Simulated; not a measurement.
# ThH2 (I4/mmm): exact exchange against the cheap answer (a further series), part 2 of 2

Aim: see how the gap and pressure of ThH2 (I4/mmm) move with the amount and range of exact exchange, and what each run costs.

DFT at several levels, plane waves, PAW. Earlier steps stand in the parts before.

**3. CAM-B3LYP**

Contents of input.yaml:

```yaml
crystal:
  lattice:
    - [-2.0500008082, 2.0500008082, 2.5150009914]
    - [2.0500008082, -2.0500008082, 2.5150009914]
    - [2.0500008082, 2.0500008082, -2.5150009914]
  atoms:
    - { symbol: Th, position: [0.0, 0.0, 0.0] }
    - { symbol: H, position: [0.75, 0.25, 0.5] }
    - { symbol: H, position: [0.25, 0.75, 0.5] }
basis:
  ecutwfc: 420
  ecutrho_ratio: 4
kpoints:
  mp_grid: { grid: [6, 6, 6] }
hamiltonian:
  xc: cam_b3lyp
scf:
  occupations: { method: gaussian, width: 0.05 }
  n_extra_bands: 10
output:
  forces: true
  stress: true
  eigenvalues: true
  populations: true
  hubbard: { sites: [{ species: Th, l: f }] }
  dos: { projected: true, de: 0.02 }
```

Command:

```sh
$ dft run input.yaml --threads 4 --pin off --max-ram 6144MiB --backend cpu --events-out ev --progress --plain --runs-dir out
```

What it wrote:

```text
Warning: output.stress: scf.convergence.dr2_threshold = 1e-7 eV (the SCF's general default) is looser than the 3e-10 eV advised for a printed stress (1e-10 eV for each atom of the cell: 3). What an SCF threshold leaves in a stress goes as its square root, and in the free energy as the threshold itself, and one threshold admits the most on a small cell: of the crystals measured, under no hybrid functional and no lock of the moments, on runs that ended without the residual-converged pass, on stresses that held no estimate of that error, the worst erred by over 100 MPa in a component at 1e-7 eV an atom and by under 5 at 1e-10. Set scf.convergence.dr2_threshold to 3e-10 eV or tighter. The threshold is an SCF's pass mark: one that does not reach it within its budget of iterations ends unconverged, or closes short of it on a stop that the run arms, and scf.convergence.dr2_threshold's page says what that costs each kind of run
Warning: output.stress: scf.exx.energy_threshold = 1e-6 eV is looser than the 3e-8 eV advised for a stress under a hybrid functional (1e-8 eV for each atom of the cell: 3). Every SCF of the exchange loop can meet its threshold on dr2 while the loop round them stops early: no threshold on dr2 bounds what that leaves in the stress. Set scf.exx.energy_threshold to 3e-8 eV or tighter. The threshold is the loop's pass mark: a loop that does not reach it within its budget of cycles ends unconverged, and scf.exx.energy_threshold's page has the law
Warning: RAYON_NUM_THREADS=4 ignored (pool sized by the plan → 4); use --threads N
Th: projections on atomic orbitals take those of the free atom [Xe 4f14 5d10] 5f0 6s2 6p6 6d2 7s2, of charge +0.00 (hamiltonian.pseudopotentials.projection_atoms); the dataset's partial waves leave at most 9.8e-5 of an orbital's norm unspanned inside its sphere
scf.n_extra_bands = 10 over 7 filled bands (N_el = 14.0): the run solves 17 bands
Engine: dft, aarch64-unknown-linux-gnu
Pseudopotentials: kind: paw
Pseudopotential: Th, paw, valence charge 12, recommended cutoff 420 eV (normal), Th.paw
Pseudopotential: H, paw, valence charge 1, recommended cutoff 420 eV (normal), H.paw
Functional definition: CAM-B3LYP
  parameter alpha = 0.19
  parameter beta = 0.46
  parameter omega = 0.33/bohr
  parameter ac = 0.81
  exchange = (1 - alpha - beta)*b88_x + beta*b88_x_sr(omega) + alpha*exact_x + beta*exact_x_lr(omega)
  correlation = (1 - ac)*vwn5_c + ac*lyp_c
Crystal: 3 atoms, lattice volume = 42.277 Å³
Basis set: ecut = 420 eV, 845 PW (Γ), exchange–correlation on 54×54×54 points (8 copies of the dense FFT grid, shifted against one another)
Bands: 17, of which v1, the nominal top of the filled ones, is band 7 counted from 1 (6 counted from 0)
Symmetry: 16 space group operations
Space group: I4/mmm (ITA 139), of the structure as read, at distance tolerance 3.5e-5 Å
k-points: 30 of 216
Non-local potential: Th, projectors of the file, l = 0: 3, l = 1: 2, l = 2: 2, l = 3: 3
Non-local potential: H, projectors of the file, l = 0: 2, l = 1: 1
PAW form: soft (Blöchl's): semilocal exchange-correlation on the pseudo side does not see the compensation charge
PAW frozen core: Th, regenerated for the run's functional, and the local potential with it (the file was generated under x = pbe(κ = 0.804, μ = 0.2195149727645171), c = pbe(β = 0.06672455060314922))
PAW one-centre angular grid: Th, 590 points (default); XC on 64 Gauss nodes
PAW one-centre angular grid: H, 110 points (default); XC on 64 Gauss nodes
Initial density: superposition of atomic densities (neutral atoms: chi_scale 0, normalization atom), corrected by the library's trained network
Initial wavefunctions: pseudopotential atomic-orbital guess
Functional: x = b88, c = 0.19 vwn5 + 0.81 lyp, warm-up for x = b88 + 0.19 (exact − b88) at short range (ω = 0.6236096211265042 Å⁻¹) + 0.65 (exact − b88) at long range (ω = 0.6236096211265042 Å⁻¹), c = 0.19 vwn5 + 0.81 lyp
SCF iter   1: F=—  HF=-13322.848440 eV  |F-HF|=—  |Δ(HF+E_count)|=         —  Δρ=1.14e-2  dr2=3.66e-2  ethr=1.77e-3  ⟨swp⟩=5.2  Hψ=2201  notcnv=0
preconditioner: auto → none  [insulator: Δε(μ)=0.066 eV  Ē_g=13.260 eV  σ=0.050 eV  W_gap=0.65  n_scr=12 (ndim 8)  ℏωp=19.8 eV  f_vac=0.000  D(μ)=1.50/eV (n_scr^D=14)]
SCF iter   2: F=—  HF=-13322.840184 eV  |F-HF|=—  |Δ(HF+E_count)|=   8.26e-3  Δρ=4.06e-3  dr2=4.04e-3  ethr=2.61e-4  ⟨swp⟩=3.0  Hψ=1083  notcnv=0
iter 3 solved again at ethr=7.03e-7 eV; its pass at ethr=2.89e-5 eV (dr2=9.84e-5 eV) is discarded
SCF iter   3: F=—  HF=-13322.840464 eV  |F-HF|=—  |Δ(HF+E_count)|=   2.80e-4  Δρ=6.63e-4  dr2=9.61e-5  ethr=7.03e-7  ⟨swp⟩=3.7  Hψ=2124  notcnv=0
SCF iter   4: F=—  HF=-13322.840566 eV  |F-HF|=—  |Δ(HF+E_count)|=   1.02e-4  Δρ=1.88e-4  dr2=2.16e-5  ethr=6.87e-7  ⟨swp⟩=3.2  Hψ=887  notcnv=0
SCF iter   5: F=—  HF=-13322.840561 eV  |F-HF|=—  |Δ(HF+E_count)|=   4.97e-6  Δρ=3.41e-5  dr2=5.07e-7  ethr=1.54e-7  ⟨swp⟩=3.2  Hψ=778  notcnv=0
SCF iter   6: F=—  HF=-13322.840562 eV  |F-HF|=—  |Δ(HF+E_count)|=   5.07e-7  Δρ=2.06e-5  dr2=2.23e-7  ethr=3.62e-9  ⟨swp⟩=4.3  Hψ=1142  notcnv=0
SCF iter   7: F=—  HF=-13322.840562 eV  |F-HF|=—  |Δ(HF+E_count)|=   4.96e-8  Δρ=4.44e-6  dr2=8.11e-9  ethr=1.60e-9  ⟨swp⟩=3.3  Hψ=827  notcnv=0
SCF iter   8: F=-13322.840562 eV  HF=-13322.840562 eV  |F-HF|=6.37e-11  |Δ(HF+E_count)|=   2.43e-9  Δρ=6.06e-7  dr2=2.09e-10  ethr=5.79e-11  ⟨swp⟩=4.0  Hψ=1072  notcnv=0
SCF 1 converged in 8 iterations: F = -13322.840562 eV  dr2 = 2.09e-10
Initial density: handed on by an earlier stage of this run
Initial wavefunctions: those handed on with the density
Functional: x = b88 + 0.19 (exact − b88) at short range (ω = 0.6236096211265042 Å⁻¹) + 0.65 (exact − b88) at long range (ω = 0.6236096211265042 Å⁻¹), c = 0.19 vwn5 + 0.81 lyp
Exchange kernel: α = 0.1900 at short range, 0.6500 at long range (ω = 0.6236 Å⁻¹), several ranges, Wigner–Seitz truncation, v(0) = 9791.0737 eV·Å³, q-mesh 6×6×6, nearest image of the exchange supercell L = 23.03 Å, pair-density grid 20×20×20, without the augmentation charges, whose exchange is taken in its separable form by FFT convolution over the k-point mesh (sized by the pseudopotential files, none under that of scf.exx.ecutfock_ratio: 2, 24×24×20 at the most), smooth part of the exact exchange by density-matrix convolution
Frozen-core exchange: fock
iter 1 solved again at ethr=3.42e-4 eV; its pass at ethr=1.00e-1 eV (dr2=4.79e-2 eV) is discarded
[... 1 line left out ...]
preconditioner: auto → none  [insulator: Δε(μ)=0.445 eV  Ē_g=11.156 eV  σ=0.050 eV  W_gap=0.88  n_scr=12 (ndim 8)  ℏωp=14.0 eV  f_vac=0.000  D(μ)=0.43/eV (n_scr^D=0)]
[... 4 lines left out ...]
SCF 2 converged in 5 iterations: F = -13304.150893 eV  dr2 = 1.26e-8
hybrid outer 1: dexx = +4.384e-2 eV, tail = 2.82e-2 eV
Exchange kernel: α = 0.1900 at short range, 0.6500 at long range (ω = 0.6236 Å⁻¹), several ranges, Wigner–Seitz truncation, v(0) = 9791.0737 eV·Å³, q-mesh 6×6×6, nearest image of the exchange supercell L = 23.03 Å, pair-density grid 20×20×20, without the augmentation charges, whose exchange is taken in its separable form by FFT convolution over the k-point mesh (sized by the pseudopotential files, none under that of scf.exx.ecutfock_ratio: 2, 24×24×20 at the most), smooth part of the exact exchange by density-matrix convolution
Frozen-core exchange: fock
[... 1 line left out ...]
preconditioner: auto → none  [insulator: Δε(μ)=0.811 eV  Ē_g=10.940 eV  σ=0.050 eV  W_gap=0.88  n_scr=12 (ndim 8)  ℏωp=14.0 eV  f_vac=0.000  D(μ)=0.43/eV (n_scr^D=0)]
[... 4 lines left out ...]
SCF 3 converged in 5 iterations: F = -13304.205570 eV  dr2 = 8.04e-9
  Residual-converged pass: ⟨swp⟩=4.0  Hψ=1065  notcnv=0  max |occ|·‖R‖ = 2.4e-6 eV (tolerance 2.4e-6 eV)  dr2=8.40e-9  dr2_onsite=1.44e-9  max |Δocc| = 4.0e-16
hybrid outer 2: dexx = +3.160e-3 eV, tail = 2.31e-3 eV, Δε = 2.53e-1 eV (about 9.36e-2 eV left of the loop's levels)
Exchange kernel: α = 0.1900 at short range, 0.6500 at long range (ω = 0.6236 Å⁻¹), several ranges, Wigner–Seitz truncation, v(0) = 9791.0737 eV·Å³, q-mesh 6×6×6, nearest image of the exchange supercell L = 23.03 Å, pair-density grid 20×20×20, without the augmentation charges, whose exchange is taken in its separable form by FFT convolution over the k-point mesh (sized by the pseudopotential files, none under that of scf.exx.ecutfock_ratio: 2, 24×24×20 at the most), smooth part of the exact exchange by density-matrix convolution
Frozen-core exchange: fock
[... 1 line left out ...]
preconditioner: auto → none  [insulator: Δε(μ)=0.813 eV  Ē_g=10.904 eV  σ=0.050 eV  W_gap=0.88  n_scr=12 (ndim 8)  ℏωp=14.0 eV  f_vac=0.000  D(μ)=0.43/eV (n_scr^D=0)]
[... 2 lines left out ...]
SCF 4 stopped early in 3 iterations: F = -13304.210107 eV  dr2 = 2.65e-5
hybrid outer 3: dexx = +5.613e-4 eV, tail = 4.23e-4 eV, Δε = 3.70e-2 eV (about 6.31e-3 eV left of the loop's levels)
Exchange kernel: α = 0.1900 at short range, 0.6500 at long range (ω = 0.6236 Å⁻¹), several ranges, Wigner–Seitz truncation, v(0) = 9791.0737 eV·Å³, q-mesh 6×6×6, nearest image of the exchange supercell L = 23.03 Å, pair-density grid 20×20×20, without the augmentation charges, whose exchange is taken in its separable form by FFT convolution over the k-point mesh (sized by the pseudopotential files, none under that of scf.exx.ecutfock_ratio: 2, 24×24×20 at the most), smooth part of the exact exchange by density-matrix convolution
Frozen-core exchange: fock
[... 1 line left out ...]
preconditioner: auto → none  [insulator: Δε(μ)=0.813 eV  Ē_g=10.891 eV  σ=0.050 eV  W_gap=0.88  n_scr=12 (ndim 8)  ℏωp=14.0 eV  f_vac=0.000  D(μ)=0.43/eV (n_scr^D=0)]
[... 1 line left out ...]
SCF iter   3: F=—  HF=-13304.210153 eV  |F-HF|=—  |Δ(HF+E_count)|=   6.65e-4  Δρ=3.60e-5  dr2=1.83e-6  ethr=8.78e-10  ⟨swp⟩=4.9  Hψ=1445  notcnv=0
SCF iter   4: F=—  HF=-13304.210153 eV  |F-HF|=—  |Δ(HF+E_count)|=   1.29e-7  Δρ=6.63e-6  dr2=1.50e-6  ethr=8.78e-10  ⟨swp⟩=2.7  Hψ=753  notcnv=0
SCF iter   5: F=—  HF=-13304.210153 eV  |F-HF|=—  |Δ(HF+E_count)|=  2.04e-10  Δρ=1.39e-6  dr2=1.49e-6  ethr=8.24e-11  ⟨swp⟩=3.8  Hψ=1181  notcnv=0
SCF iter   6: F=—  HF=-13304.210160 eV  |F-HF|=—  |Δ(HF+E_count)|=   7.13e-6  Δρ=1.23e-5  dr2=1.94e-7  ethr=6.91e-12  ⟨swp⟩=5.5  Hψ=1659  notcnv=0
SCF iter   7: F=—  HF=-13304.210160 eV  |F-HF|=—  |Δ(HF+E_count)|=   1.19e-8  Δρ=1.15e-6  dr2=1.58e-7  ethr=6.91e-12  ⟨swp⟩=4.0  Hψ=1050  notcnv=0
Mixer restart at iter 7: flushing history
SCF iter   8: F=—  HF=-13304.210160 eV  |F-HF|=—  |Δ(HF+E_count)|=   5.02e-7  Δρ=4.52e-6  dr2=3.45e-8  ethr=4.15e-12  ⟨swp⟩=5.1  Hψ=1194  notcnv=0  defer=1
SCF iter   9: F=-13304.210160 eV  HF=-13304.210160 eV  |F-HF|=4.02e-10  |Δ(HF+E_count)|=   7.54e-8  Δρ=2.07e-6  dr2=1.00e-8  ethr=4.15e-12  ⟨swp⟩=4.2  Hψ=1058  notcnv=0
SCF 5 converged in 9 iterations: F = -13304.210160 eV  dr2 = 1.00e-8
  Residual-converged pass: ⟨swp⟩=3.0  Hψ=784  notcnv=0  max |occ|·‖R‖ = 2.4e-6 eV (tolerance 2.4e-6 eV)  dr2=9.99e-9  dr2_onsite=1.08e-10  max |Δocc| = 3.2e-18
hybrid outer 4: dexx = +1.122e-5 eV, tail = 2.51e-7 eV, Δε = 8.03e-3 eV (about 1.05e-3 eV left of the loop's levels)
Exchange kernel: α = 0.1900 at short range, 0.6500 at long range (ω = 0.6236 Å⁻¹), several ranges, Wigner–Seitz truncation, v(0) = 9791.0737 eV·Å³, q-mesh 6×6×6, nearest image of the exchange supercell L = 23.03 Å, pair-density grid 20×20×20, without the augmentation charges, whose exchange is taken in its separable form by FFT convolution over the k-point mesh (sized by the pseudopotential files, none under that of scf.exx.ecutfock_ratio: 2, 24×24×20 at the most), smooth part of the exact exchange by density-matrix convolution
Frozen-core exchange: fock
SCF iter   1: F=—  HF=-13304.210160 eV  |F-HF|=—  |Δ(HF+E_count)|=         —  Δρ=2.47e-6  dr2=1.78e-9  ethr=2.51e-9  ⟨swp⟩=4.9  Hψ=1275  notcnv=0
preconditioner: auto → none  [insulator: Δε(μ)=0.811 eV  Ē_g=10.891 eV  σ=0.050 eV  W_gap=0.88  n_scr=12 (ndim 8)  ℏωp=14.0 eV  f_vac=0.000  D(μ)=0.43/eV (n_scr^D=0)]
SCF iter   2: F=-13304.210160 eV  HF=-13304.210160 eV  |F-HF|=1.00e-10  |Δ(HF+E_count)|=   2.80e-9  Δρ=1.28e-6  dr2=3.81e-10  ethr=9.29e-12  ⟨swp⟩=4.4  Hψ=886  notcnv=0  defer=4
SCF 6 converged in 2 iterations: F = -13304.210160 eV  dr2 = 3.81e-10
  Residual-converged pass: ⟨swp⟩=3.0  Hψ=872  notcnv=0  max |occ|·‖R‖ = 2.2e-6 eV (tolerance 2.4e-6 eV)  dr2=3.85e-10  dr2_onsite=6.02e-11  max |Δocc| = 2.5e-18
hybrid outer 5: dexx = +4.103e-9 eV, tail = 9.75e-10 eV, Δε = 2.29e-4 eV (about 5.75e-5 eV left of the loop's levels), ΔF = 2.03e-20 eV/Å (tail 1.48e-20)
hybrid SCF converged: 5 outer / 24 inner (+8 warm-up), last move |dexx| = 4.10e-9 eV, tail = 9.75e-10 eV
Stability not checked: this state was not tested for a lower state beside it, because the functional holds exact exchange (a hybrid, or Hartree-Fock), whose exchange loop this test does not read (fock_operator; see scf.lower_state_search)
Free energy (F): -13304.210160 eV
Frozen-core exchange: fock
Harris-Foulkes:  -13304.210160 eV  (|F-HF|=1.00e-10)
Internal energy: -13304.209621 eV  (E = F + TS)
E sigma→0 (E₀):  -13304.209891 eV
Entropy (-TS):   -0.000539 eV (-0.180 meV/atom)
Fermi energy:    13.829303 eV
--- Per-component energies (eV) ---
  E_band       = -78.061246
  E_kinetic    = 251.013500
  E_local      = -388.851149  (includes V_loc(G=0)·N_el)
  E_nonlocal   = 156.484223
  E_hartree    = 94.856829
  E_xc         = -283.600411
  E_vxc        = -135.880290  (∫ρ·V_xc dr)
  E_exx        = -50.963574  (= α·E_x^exact, valence–valence)
  E_paw        = -12157.746893  (= ΣΔE_a)
  E_vpaw       = -48.611555  (= ΣTr[D̂ρ^β])
  E_aug_tail   = -0.002529  (compensation charges beyond the density's cutoff)
  E_ewald      = -925.345926
  E_core_change = -0.053691  (= ΣΔE_core)
  E_smearing   = -0.000539  (= −TS)
  E_closure    = 0.000000  (closes the sum)
  Σ components = -13304.210160   (vs F -13304.210160, Δ=0.00e0)
--- Forces (eV/Å), atoms counted from 1 ---
  atom   1  Th     0.00000000     0.00000000    -0.00000000
  atom   2  H      0.00000000     0.00000000     0.00000000
  atom   3  H      0.00000000     0.00000000     0.00000000
  max |Σ_I F_I| component: 1.36e-20 eV/Å
--- Stress (GPa, compression-positive) ---
       -3.812687      -0.000000       0.000000
       -0.000000      -3.812687       0.000000
        0.000000       0.000000      -0.597891
  P = ⅓ Tr σ = -2.7411 GPa (-27.411 kbar)
--- Band table (eV; the first three rows and the last of 30) ---
  k-point 0: bands = ["-32.5634", "-8.4154", "-8.4154", "-8.3528", "1.3382", "6.9104", "13.0491", "13.0491", "15.6204", "16.2991", "16.2991", "16.3820", "17.3482", "17.9559", "18.3371", "18.3371", "18.5291"]
  k-point 1: bands = ["-32.5339", "-8.9191", "-8.4960", "-8.4710", "2.5202", "5.9334", "12.4218", "14.8789", "15.4623", "15.5709", "16.9826", "17.1425", "17.4901", "18.1392", "18.4694", "18.6744", "18.8139"]
  k-point 2: bands = ["-32.4745", "-9.7231", "-8.7428", "-8.5839", "4.7225", "5.0314", "9.3103", "16.1583", "16.6195", "17.2252", "17.4318", "17.6413", "17.7828", "18.2692", "18.9415", "19.4042", "19.5403"]
  k-point 29: bands = ["-32.4016", "-9.8215", "-9.0866", "-9.0866", "3.1698", "7.6272", "8.0513", "16.8870", "16.8870", "17.0636", "18.0456", "18.1117", "18.1117", "18.7452", "20.0206", "20.1985", "20.1985"]
--- Löwdin populations: 3 sites ---
  site symbol       q [e]
     0     Th     11.6156
     1      H      1.1657
     2      H      1.1657
  spilling = 0.003780 (of n_electrons = 14.000000)
--- Occupation matrices: 1 shell (Löwdin-built; ε = 2.00e-2, provisional) ---
  Th0 f_5F: site group D4h (4/mmm)
  Th0 f_5F -      Tr n = 0.1846  λ = 0.003 0.003 0.003 0.041 0.041 0.042 0.053  [3× xyz 0.33 (T2u 1.00) Eu(0.67) | 4× z3 0.25 (T1u 0.75) Eu(0.50)]
  Tr n, λ and their labels are of the run-group-symmetrised matrices; stabiliser: 32 of 32 elements of G0×{1,Θ} (closed), max defect 1.3e-16 at τ = 4.2e-3
```

Wall time 24 s (4 threads of Arm Neoverse V1, shared host); peak memory 1.4 GiB.

In short: volume 14.092 Å³/atom, pressure -2.74 GPa, a metal on this mesh.

States per cell in windows of 1 eV (zero at the Fermi level), total and by projection:

```
from  to  total  Th 5f  Th 6d
  -7  -6   0.02   0.00   0.00
  -6  -5   0.06   0.00   0.05
  -5  -4   0.42   0.02   0.36
  -4  -3   0.61   0.05   0.50
  -3  -2   0.55   0.07   0.43
  -2  -1   0.27   0.04   0.21
  -1   0   0.08   0.01   0.07
   0   1   0.44   0.10   0.30
   1   2   1.49   0.48   0.89
   2   3   2.85   1.71   0.92
   3   4   4.62   3.99   0.49
```

Below -7 eV the file holds 3.4 more states, down to its end at -10 eV.

The projection uses the shells of the potentials' files: it has no valence p orbitals on Th, so such weight is missing from the shares.

**4. All levels side by side**

What follows sums up all 2 parts.

| level | exact exchange | gap on the mesh (eV) | change of gap (eV) | pressure (GPa) | wall time | CPU time |
| --- | --- | --- | --- | --- | --- | --- |
| PBE (earlier series) | 0.00 | metal | 0 | -3.4 | 0.67 s | 1.8 s |
| revPBE0 | 0.25 | metal | 0 | -3.6 | 18 s | 63 s |
| CAM-B3LYP | by range | metal | 0 | -2.7 | 24 s | 79 s |

Changes count from PBE. Times are on 4 threads of Arm Neoverse V1, shared host; the hybrid runs also made densities of states.

Every hybrid shown leaves the cell metallic on this mesh. The pressure spans -3.6 to -2.7 GPa, negative where a level wants a smaller cell on this coarse mesh, whose own error is in all of them. «metal» means no gap on the mesh; bands that overlap can still move apart without opening one. The median run with exact exchange took 39 times the CPU time of the cheap one. Gaps are over this coarse mesh alone, and total energies of different levels can't be compared. Spin–orbit coupling is left out, though the cell holds Th; in elements this heavy it can shift levels and gaps by tenths of an eV. The program warned that the SCF threshold is loose for the stress of this hybrid run. For a metal under a hybrid functional this mesh is coarse.
